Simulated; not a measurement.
**Polymorphs of GaAs (sheets)**

The calculation used DFT PBE, scalar-relativistic, plane waves, PAW. Settings: cutoff 420 eV, Γ-centred meshes spaced at most about 0.3 Å⁻¹, and about 0.25 Å⁻¹ or finer for metals (2π included), Gaussian smearing. No spin polarisation.

Energies over the elements count from the elements' standard structures at the same level, with no fitted energy shifts.

All energies are static (0 K, no zero-point motion). Only the structures computed here compete, so a lower one can exist. Kohn–Sham gaps at this level usually fall short of measured ones. The reference form of As is held partly by dispersion forces, which this level lacks.

Invented guesses were relaxed alike, and ends that match in structure were merged. ΔE counts from the first row. Coordination counts As atoms around Ga (those within 1.25 times the shortest such distance or 1.15 times the sum of covalent radii). All are two-dimensional sheets, periodic along a and b, with vacuum along c.

| # | reached from | layer group | atoms | Å²/atom | coordination | ΔE (meV/atom) | gap on mesh (eV) |
| --- | --- | --- | --- | --- | --- | --- | --- |
| 1 | GaS type | p-3m1 (No. 72) | 4 | 3.5 | Ga 3 | 0 | 0.00 |
| 2 | buckled-honeycomb type | p3m1 (No. 69) | 2 | 7.1 | Ga 3 | 33 | 1.11 |
| 3 | ZnAs type | p-6m2 (No. 78) | 2 | 7.3 | Ga 3 | 94 | 0.00 |
| 4 | random sheet | p4/nmm (No. 64) | 4 | 6.5 | Ga 4 | 305 | 0.00 |

The lowest: Layer group p-3m1 (No. 72), a = 4.027 Å, b = 4.027 Å, γ = 120.0°, thickness 4.24 Å between the outermost nuclei. Ga at height 0.69 Å has 3 As at 2.42 Å; As at height 0.00 Å has 3 Ga at 2.42 Å. Its energy over the elements is +0.02 eV/atom. The formation energy is too near zero to say whether this cell lies below the elements.

```yaml
crystal:
  periodic: [true, true, false]
  lattice:
    - [4.02667, 0.00000, 0.00000]
    - [-2.01333, 3.48720, 0.00000]
    - [0.00000, 0.00000, 33.49817]
  atoms:
    - { symbol: Ga, position: [0.00000, 0.00000, 0.24082] }
    - { symbol: Ga, position: [0.00000, 0.00000, 0.32638] }
    - { symbol: As, position: [0.33333, 0.66667, 0.22032] }
    - { symbol: As, position: [0.66667, 0.33333, 0.34687] }
```

The second: Layer group p3m1 (No. 69), a = 4.044 Å, b = 4.044 Å, γ = 120.0°, thickness 0.58 Å between the outermost nuclei. Ga at height 0.00 Å has 3 As at 2.41 Å; As at height 0.58 Å has 3 Ga at 2.41 Å. Counting As atoms around Ga, the first and the second both have Ga 3. Cells relaxed within their symmetry can be saddle points. Some candidate types were left out of the draw beforehand, so a known form may be missing.
